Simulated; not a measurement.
# Structures of P₂Pb: which is lowest?

Plane-wave DFT with scalar-relativistic PAW potentials, cutoff 420 eV, Γ-centred meshes chosen by cell and gap, Gaussian smearing with energies taken to zero width. Every cell was relaxed (cell and atoms) in a run of its own, within the symmetry of its start. Functional: PBE.

Relaxed structures (starts from databases or built by putting these elements on another compound's sites):
A. P6/mmm, 3 atoms in the computed cell, a = 4.280 Å, c = 4.179 Å; sites (symmetry × multiplicity) P -6m2 × 2, Pb 6/mmm × 1; start: built
B. I4/mcm, 6 atoms in the computed cell, a = 6.087 Å, c = 7.583 Å; sites (symmetry × multiplicity) P m.2m × 8, Pb 422 × 4; start: built

Q: Rank them by energy. Could pressure change the order?

A:
| structure | group | E − E(lowest) (meV/atom) | V (Å³/atom) | gap on mesh (eV) |
| --- | --- | --- | --- | --- |
| B | I4/mcm | 0.0 | 23.41 | 0.00 |
| A | P6/mmm | 191 | 22.09 | 0.00 |

B is lowest, 191 meV/atom under A. A is denser by 1.32 Å³/atom, so pressure favours it: ΔE/ΔV, with ΔE in eV and 1 eV/Å³ = 160.2 GPa, gives about 23 GPa for equal enthalpy if both cells were rigid; at such pressures compression changes ΔV much, so this is a scale only. Other structures may lie lower than all of these, and vibrations aren't counted.

Spin-orbit coupling is left out, which matters for the bands of heavy elements. For Tl, Pb and Bi spin-orbit coupling shifts energies too.

Run times: of two timed runs behind this (PBE cell relaxation; inputs of 3 to 6 atoms), the shorter needed 2.9 min of wall time and the longer 3.4 min, on one thread of AMD EPYC 7R43 (Zen 3). Launch command: `dft run input.yaml --threads 1 --pin off --max-ram 2560MiB --backend cpu --events-out ev --progress --plain --runs-dir out`. The hosts were shared, so the times are rough. The program was a development build.
